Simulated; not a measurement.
input.yaml

```yaml
crystal:
  lattice:
    - [3.4014029942, 0.0, 0.0]
    - [-1.7007014971, 2.9457014015, 0.0]
    - [0.0, 0.0, 5.4430040906]
  atoms:
    - { symbol: Tl, position: [0.3333333333, 0.6666666667, 0.25] }
    - { symbol: Tl, position: [0.6666666667, 0.3333333333, 0.75] }
hamiltonian:
  xc: lda
  pseudopotentials:
    kind: paw_fr
    paw:
      Tl: "pseudopotentials/Tl.paw"
basis:
  ecutwfc: 420
  fft_grid_basis: typed
kpoints:
  mp_grid: { grid: [11, 11, 6], shift: [0, 0, 0] }
magnetization:
  noncollinear: true
  spin_orbit: true
scf:
  occupations: { method: fermi_dirac, width: 0.1 }
```

Terminal output

```
Warning: the record states the generating functional pbe (its physics header spells it `PBE`), which answers neither for hamiltonian.xc's functional nor for the lda family's — results may be inconsistent (PPs are generated against a specific XC)
Engine: dft, aarch64-unknown-linux-gnu
Pseudopotentials: kind: paw_fr
Pseudopotential: Tl, paw_fr, valence charge 13, recommended cutoff 420 eV (normal) 
Functional definition: SPW92
  exchange = slater_x
  correlation = pw_c
non-collinear run that drives no moment, with spin-orbit: no starting moment large enough to seed its density (crystal.atoms[].spin), no starting occupations that ask for one, no magnetisation constraint and no magnetic field, so the semilocal B_xc is pinned to zero
Crystal: 2 atoms, lattice volume = 54.536 Å³
Basis set: ecut = 420 eV, 1087 PW (Γ)
Bands: 34, of which v1, the nominal top of the filled ones, is band 26 counted from 1 (25 counted from 0)
Symmetry: 24 space group operations + 24 with time reversal
Magnetic group: BNS 194.264 (UNI 1494), of the structure as read, at distance tolerance 3.8e-5 Å
k-points: 64 of 726
Projection manifold: j_resolved (fully-relativistic pseudo-atomic orbitals)
Non-local potential: Tl, projectors of the file, l = 0: 2, l = 1: 4, l = 2: 4, l = 3: 2
PAW form: soft (Blöchl's): semilocal exchange-correlation on the pseudo side does not see the compensation charge
PAW frozen core: Tl, regenerated for the run's functional, and the local potential with it (the file was generated under x = pbe(κ = 0.804, μ = 0.2195149727645171), c = pbe(β = 0.06672455060314922))
PAW one-centre angular grid: Tl, 590 points (default); XC on 64 Gauss nodes
Initial density: superposition of atomic densities (chi_scale 0.1, normalization cell)
Initial wavefunctions: pseudopotential atomic-orbital guess
Functional: x = slater, c = lda
SCF iter   1: F=—  HF=-22361.601464 eV  |F-HF|=—  |Δ(HF+E_count)|=         —  Δρ=1.68e-2  dr2=2.02e-1  dr2_m=0.00e0 (ungated)  ethr=3.10e-3  |M|=0.00e0 ∫|m|=0.00e0 μB  |m|>n=0.0e0 m-floor=0.0e0 τ_xc=0.0e0  β_m=0.30  ⟨swp⟩=6.8  Hψ=5544  notcnv=0  defer=14
spin=Noncollinear: Kerker preconditioning applied to the charge; magnetization (m_x, m_y, m_z) channels mix plain (no charge-response kernel on spin).
SCF iter   2: F=—  HF=-22361.547547 eV  |F-HF|=—  |Δ(HF+E_count)|=   5.39e-2  Δρ=1.14e-2  dr2=9.71e-2  dr2_m=0.00e0 (ungated)  ethr=7.78e-4  |M|=0.00e0 ∫|m|=0.00e0 μB  |m|>n=0.0e0 m-floor=0.0e0 τ_xc=0.0e0  β_m=0.60  ⟨swp⟩=1.0  Hψ=1345  notcnv=0  defer=24
SCF iter   3: F=—  HF=-22361.508314 eV  |F-HF|=—  |Δ(HF+E_count)|=   3.92e-2  Δρ=2.66e-3  dr2=2.56e-3  dr2_m=0.00e0 (ungated)  ethr=3.74e-4  |M|=0.00e0 ∫|m|=0.00e0 μB  |m|>n=0.0e0 m-floor=0.0e0 τ_xc=0.0e0  β_m=0.80  ⟨swp⟩=2.0  Hψ=2058  notcnv=0  defer=24
SCF iter   4: F=—  HF=-22361.507995 eV  |F-HF|=—  |Δ(HF+E_count)|=   3.20e-4  Δρ=3.42e-4  dr2=7.48e-5  dr2_m=0.00e0 (ungated)  ethr=9.86e-6  |M|=0.00e0 ∫|m|=0.00e0 μB  |m|>n=0.0e0 m-floor=0.0e0 τ_xc=0.0e0  β_m=0.84  ⟨swp⟩=2.0  Hψ=1963  notcnv=0  defer=88
SCF iter   5: F=—  HF=-22361.507991 eV  |F-HF|=—  |Δ(HF+E_count)|=   3.47e-6  Δρ=1.09e-4  dr2=5.69e-6  dr2_m=0.00e0 (ungated)  ethr=2.88e-7  |M|=0.00e0 ∫|m|=0.00e0 μB  |m|>n=0.0e0 m-floor=0.0e0 τ_xc=0.0e0  β_m=0.92  ⟨swp⟩=2.0  Hψ=1160  notcnv=0  defer=88
SCF iter   6: F=—  HF=-22361.507994 eV  |F-HF|=—  |Δ(HF+E_count)|=   2.58e-6  Δρ=1.53e-5  dr2=1.22e-7  dr2_m=0.00e0 (ungated)  ethr=2.19e-8  |M|=0.00e0 ∫|m|=0.00e0 μB  |m|>n=0.0e0 m-floor=0.0e0 τ_xc=0.0e0  β_m=0.96  ⟨swp⟩=2.2  Hψ=1319  notcnv=0  defer=88
SCF iter   7: F=-22361.507994 eV  HF=-22361.507994 eV  |F-HF|=1.05e-9  |Δ(HF+E_count)|=   9.18e-8  Δρ=5.14e-6  dr2=1.34e-8  dr2_m=0.00e0 (ungated)  ethr=3.85e-10  |M|=0.00e0 ∫|m|=0.00e0 μB  |m|>n=0.0e0 m-floor=0.0e0 τ_xc=0.0e0  ⟨swp⟩=2.0  Hψ=2176  notcnv=0
SCF 1 converged in 7 iterations: F = -22361.507994 eV  dr2 = 1.34e-8
SCF converged after 7 iterations
Magnetization: |M| = 0.0000 μB,  M = (+0.0000, +0.0000, +0.0000) μB
Absolute magnetization: 0.0000 μB (∫|m|)
  site 0: m = (+0.0000, +0.0000, +0.0000) μB, |m| = 0.0000 μB  (R = 1.38 Å)
  site 1: m = (+0.0000, +0.0000, +0.0000) μB, |m| = 0.0000 μB  (R = 1.38 Å)
Free energy (F): -22361.507994 eV
Harris-Foulkes:  -22361.507994 eV  (|F-HF|=1.05e-9)
Internal energy: -22361.481570 eV  (E = F + TS)
E sigma→0 (E₀):  -22361.494782 eV
Entropy (-TS):   -0.026424 eV (-13.212 meV/atom)
Fermi energy:    10.507734 eV
--- Per-component energies (eV) ---
  E_band       = 24.471433
  E_kinetic    = 668.677061
  E_local      = -1695.516603  (includes V_loc(G=0)·N_el)
  E_nonlocal   = 641.192186
  E_hartree    = 623.427771
  E_xc         = -458.205322
  E_vxc        = -287.152739  (∫ρ·V_xc dr)
  E_paw        = -19805.870528  (= ΣΔE_a)
  E_vpaw       = -549.580859  (= ΣTr[D̂ρ^β])
  E_aug_tail   = 0.000064  (compensation charges beyond the density's cutoff)
  E_ewald      = -2334.966415
  E_core_change = -0.219785  (= ΣΔE_core)
  E_smearing   = -0.026424  (= −TS)
  E_closure    = 0.000000  (closes the sum)
  Σ components = -22361.507994   (vs F -22361.507994, Δ=0.00e0)
```

Run time: a run of the calculation behind this (2 atoms in its input) took 3 s on 4 threads (processor not recorded). The program was a development build.
